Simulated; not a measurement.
Level of theory: DFT PBE, scalar-relativistic, plane waves, PAW. All cells share a 420 eV cutoff and Γ-centred k meshes spaced at most about 0.3 Å⁻¹ (about 0.25 or finer for metals, 2π included). No spin polarisation in the final relaxations.

These are static total energies at zero pressure.

Compare these two cells of SnGe2, each relaxed at this level.

A.

```
CELL_PARAMETERS angstrom
4.61450 0.00000 0.00000
-2.30725 3.99627 0.00000
0.00000 0.00000 3.77662
ATOMIC_POSITIONS crystal
Sn 0.00000 0.00000 0.00000
Ge 0.33333 0.66667 0.50000
Ge 0.66667 0.33333 0.50000
```

B.

```
CELL_PARAMETERS angstrom
0.00000 3.39518 3.39518
3.39518 0.00000 3.39518
3.39518 3.39518 0.00000
ATOMIC_POSITIONS crystal
Sn 0.00000 0.00000 0.00000
Ge 0.25000 0.25000 0.25000
Ge 0.75000 0.75000 0.75000
```

Question: Which would you expect to be lower, and how large is the difference?

Answer: A is lower, by 77 meV/atom. A has space group P6/mmm (No. 191), 23.2 Å³/atom and no gap on its mesh; B has the fluorite type, space group Fm-3m (No. 225), 26.1 Å³/atom and no gap. Counting Ge atoms around Sn (those within 1.25 times the shortest such distance or 1.15 times the sum of covalent radii, 1.27 where that leaves under three; the shortest distance is added where it exceeds 1.18 times the sum of covalent radii), A has Sn 12 from 3.3 Å and B has Sn 8. The denser one is the lower, and pressure would at first widen the difference. Even the lower one lies +0.28 eV/atom against the reference forms of the elements (uncorrected), so neither is stable at this level. In A, Sn is surrounded by 12 Ge at 3.27 Å and 2 Sn at 3.78 Å; Ge has 3 Ge at 2.66 Å and 6 Sn at 3.27 Å. In B, Sn is surrounded by 8 Ge at 2.94 Å; Ge has 4 Sn at 2.94 Å and 6 Ge at 3.40 Å. Both come from invented guesses. A third cell relaxed alike, in P4/mmm, lies 39 meV/atom below the lower of the two.

Cells relaxed within their symmetry can be saddle points.

The 77 meV/atom preference for A probably reflects the Ge–Ge contacts it keeps. Its planar honeycomb nets hold Ge neighbours at 2.66 Å, stretched relative to a normal single bond but still bonding, whereas in B the Ge atoms are 3.40 Å apart and cohesion rests mainly on long Sn–Ge contacts. The fluorite arrangement suits compounds with substantial charge transfer, or the electron-poorer antifluorite phases such as Mg2Ge. Sn and Ge have similar electronegativities, so there is little ionic stabilisation to offset the lost Ge–Ge bonding, and the extra valence electrons must enter less favourable states.

Neither cell offers the tetrahedral sp3 network that group 14 elements favour at low pressure, which fits both the absence of a gap and the energy cost relative to the elements. That cost therefore probably owes more to the imposed frameworks than to an intrinsic Sn–Ge repulsion, and it does not measure the mixing energy of a diamond-like Sn–Ge alloy, where size mismatch would be the main penalty.

Timing: 3 of the runs behind this (PBE cell relaxation; inputs of 3 atoms) took 54 s to 6.8 min of wall time each, on one thread of Intel Xeon at 2.5 GHz (Skylake/Cascade Lake). Launch command: `dft run input.yaml --threads 1 --pin off --max-ram 2560MiB --backend cpu --events-out ev --progress --plain --runs-dir out`. The hosts were shared, and the program was a development build.
